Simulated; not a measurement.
ScBi (honeycomb monolayer) under strain

ScBi (honeycomb monolayer), relaxed with r2SCAN. In-plane lattice: a = 4.867 Å, b = 4.867 Å, γ = 120.0°; thickness between the outer nuclei 0.00 Å. Around Sc lie 3 Bi at 2.81 Å; around Bi lie 3 Sc at 2.81 Å.

The axes x, y and z are those of this cell:
```
Sc Bi
1.0
     4.86688    0.00000    0.00000
    -2.43344    4.21485    0.00000
     0.00000    0.00000   24.60000
Sc Bi
1 1
Cartesian
  0.0000 2.8099 8.2000
  2.4334 1.4049 8.2000
```
The sheet repeats along a and b alone.

Unstrained: r2SCAN gives a direct gap of 1.819 eV at K. The HSE06 gap is direct at K: 2.161 eV. Meshes: r2SCAN 6×6×1, HSE06 6×6×1. Strains are changes of length per length. After each strain the atoms were relaxed again with r2SCAN within the symmetry that the strain leaves, so tilts or polar shifts that break it weren't tested; points keep the names that they have in the unstrained zone. These are computed values for a spin-unpolarised cell that may be hypothetical; none is a measurement.

Changes of the least gap in eV (an overlap counts as a negative gap):
```tsv
strain	area change (%)	space group	r2SCAN	HSE06	energy rise, r2SCAN (meV/atom)
uniaxial -2.5 % along y	-2.5	–	-0.002	+0.086	6.3
in-plane biaxial +2.5 %	+5.1	–	-0.149	-0.160	22.5
in-plane biaxial +5.0 %	+10.3	–	-0.290	-0.300	83.7
in-plane biaxial +1.0 %	+2.0	–	-0.061	-0.066	3.8
```

Uniaxial -2.5 % along y, other directions held. r2SCAN: the gap goes from 1.819 to 1.817 eV (-0.002 eV); it turns from direct (K) to indirect (M → K [(1/3, 1/3, 0)]). HSE06: the gap goes from 2.161 to 2.247 eV (+0.086 eV). Stress change with r2SCAN, compression positive: xx +0.82, yy +0.79 N/m.

In-plane biaxial +2.5 %. HSE06: the gap goes from 2.161 to 2.001 eV (-0.160 eV). Stress change with r2SCAN, compression positive: xx -1.32, yy -1.32 N/m. For HSE06, dE_g/d ln A = -3.2 eV over this step.

In-plane biaxial +5.0 %. HSE06: the gap goes from 2.161 to 1.861 eV (-0.300 eV). Stress change with r2SCAN, compression positive: xx -2.31, yy -2.31 N/m. For HSE06, dE_g/d ln A = -3.1 eV over this step.

In-plane biaxial +1.0 %. HSE06: the gap goes from 2.161 to 2.095 eV (-0.066 eV). Stress change with r2SCAN, compression positive: xx -0.58, yy -0.58 N/m. For HSE06, dE_g/d ln A = -3.3 eV over this step.

Spin-orbit coupling is left out; in compounds of Pb, Bi, Tl or Hg it can lower a gap by up to about 1 eV, split its edges or invert the bands.

Wall-clock times with 2 atoms in the input: r2SCAN single point (5 runs), 6 to 11 s each; HSE06 single point (5 runs), 2.1 to 3.1 min each. They ran on 4 threads of Arm Neoverse V2. Launch command: `dft run input.yaml --threads 4 --pin off --max-ram 5529MiB --backend cpu --events-out ev --progress --plain --runs-dir out`. Each time covers all that its run computed. The hosts were shared, and the program was a development build.
